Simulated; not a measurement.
Structures of Nb₂Ga: which is lowest?

Plane-wave DFT with scalar-relativistic PAW potentials, cutoff 420 eV, Γ-centred meshes chosen by cell and gap, Gaussian smearing with energies taken to zero width. Every cell was relaxed (cell and atoms) in a run of its own, within the symmetry of its start. Functional: PBE.

Relaxed structures (starts from databases or built by putting these elements on another compound's sites):
A. Fm-3m, 3 atoms in the computed cell, a = 6.152 Å; sites (symmetry × multiplicity) Nb -43m × 8, Ga m-3m × 4; start: built
B. P6/mmm, 3 atoms in the computed cell, a = 4.669 Å, c = 2.783 Å; sites (symmetry × multiplicity) Nb -6m2 × 2, Ga 6/mmm × 1; start: built
C. Fd-3m, 6 atoms in the computed cell, a = 7.666 Å; sites (symmetry × multiplicity) Nb .-3m × 16, Ga -43m × 8; start: built
D. P2_1/c, 6 atoms in the computed cell, a = 2.793 Å, b = 7.873 Å, c = 4.951 Å, β = 105.1°; sites (symmetry × multiplicity) Nb 1 × 4, Ga -1 × 2; start: built

Rank them by energy. Could pressure change the order?

| structure | group | E − E(lowest) (meV/atom) | V (Å³/atom) | gap on mesh (eV) |
| --- | --- | --- | --- | --- |
| D | P2_1/c | 0.0 | 17.52 | 0.00 |
| B | P6/mmm | 92 | 17.51 | 0.00 |
| A | Fm-3m | 348 | 19.41 | 0.00 |
| C | Fd-3m | 394 | 18.77 | 0.00 |

D is lowest, 92 meV/atom under B. The two lowest differ in volume by under 3 %, too little for a first-order estimate of what pressure does to that pair (other pairs aren't weighed here); with rigid cells even 3 % in favour of the higher one would need about 28 GPa. Other structures may lie lower than all of these, and vibrations aren't counted.

Run times: 4 timed runs behind this (PBE cell relaxation; inputs of 3 to 6 atoms) took 32 s to 6.2 min of wall time each, on one thread of Arm Neoverse V1. Launch command: `dft run input.yaml --threads 1 --pin off --max-ram 2560MiB --backend cpu --events-out ev --progress --plain --runs-dir out`. The hosts were shared, so the times are rough. The program was a development build.
